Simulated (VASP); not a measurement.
VASP 6.6.1 run: BP

INCAR

```
ISPIN = 2
LCHARG = .FALSE.
PREC = Accurate
ISIF = 2
SIGMA = 0.02
LASPH = .TRUE.
ENCUT = 520
NBANDS = 16
NSW = 0
IBRION = -1
LWAVE = .FALSE.
NELM = 88
ISMEAR = -1
MAGMOM = 1 -1 -1 1
EDIFF = 1E-7
LREAL = .FALSE.
GGA = RE
```

KPOINTS

```
KPOINTS created by Atomic Simulation Environment
0
Gamma
12 12 6
0 0 0
```

POSCAR

```
B  P
 1.0000000000000000
     3.1748589795614675    0.0000000000000000    0.0000000000000000
    -1.5874294897807337    2.7495085297333706    0.0000000000000000
     0.0000000000000000    0.0000000000000000    5.2977210319000001
 B   P
   2   2
Cartesian
  0.0000000000000001  1.8330056864889137  0.0033923152710528
  1.5874294897807337  0.9165028432444569  2.6522528312210523
  0.0000000000000001  1.8330056864889137  1.9832530716914472
  1.5874294897807337  0.9165028432444569  4.6321135876414479
```

The recommended PBE PAW datasets give the neutral cell 16 valence electrons.

Command

```
mpirun -np 1 vasp_std
```

OSZICAR

```
N       E                     dE             d eps       ncg     rms          rms(c)
DAV:   1     0.346733484346E+02    0.34673E+02   -0.68671E+03  4864   0.883E+02
DAV:   2    -0.228157942703E+02   -0.57489E+02   -0.52340E+02  6824   0.157E+02
DAV:   3    -0.250711237146E+02   -0.22553E+01   -0.22425E+01  6696   0.286E+01
DAV:   4    -0.250871918647E+02   -0.16068E-01   -0.16066E-01  5992   0.289E+00
DAV:   5    -0.250873804240E+02   -0.18856E-03   -0.18854E-03  6800   0.302E-01    0.123E+01
DAV:   6    -0.248149648113E+02    0.27242E+00   -0.13998E+00  6688   0.897E+00    0.656E+00
DAV:   7    -0.246922722320E+02    0.12269E+00   -0.74422E-01  6688   0.529E+00    0.373E+00
DAV:   8    -0.247039881838E+02   -0.11716E-01   -0.69891E-02  6144   0.172E+00    0.110E+00
DAV:   9    -0.247045369911E+02   -0.54881E-03   -0.36002E-02  6232   0.113E+00    0.379E-01
DAV:  10    -0.247070954069E+02   -0.25584E-02   -0.55742E-03  5992   0.461E-01    0.157E-01
DAV:  11    -0.247073681145E+02   -0.27271E-03   -0.24500E-04  6776   0.107E-01    0.714E-02
DAV:  12    -0.247075136970E+02   -0.14558E-03   -0.16021E-04  5736   0.781E-02    0.462E-02
DAV:  13    -0.247075383432E+02   -0.24646E-04   -0.24036E-05  6560   0.312E-02    0.281E-02
DAV:  14    -0.247075421487E+02   -0.38055E-05   -0.27343E-06  6120   0.118E-02    0.131E-02
DAV:  15    -0.247075486792E+02   -0.65305E-05   -0.91204E-06  5560   0.191E-02    0.510E-03
DAV:  16    -0.247075487314E+02   -0.52130E-07   -0.29818E-07  6848   0.381E-03
   1 F= -.24707549E+02 E0= -.24707549E+02  d E =-.790323E-12  mag=    -0.0000
```

Standard output (part)

```
POSCAR found type information on POSCAR B P
 POSCAR found :  2 types and       4 ions
 LDA part: xc-table for (Slater+PW92), standard interpolation
 POSCAR, INCAR and KPOINTS ok, starting setup
 WAVECAR not read
 entering main loop
```

It converged. Results: pressure 4.6 GPa; largest force 0.01 eV/Å; magnetic moment of the cell 0.00 μB.

On sound settings PBE gives a gap of 0.96 eV on its mesh and a pressure of 2.6 GPa for the intended cell.

The run took about 1.8 min on one core of a shared host (Intel Xeon Platinum 8488C) and held 0.22 GiB at most.
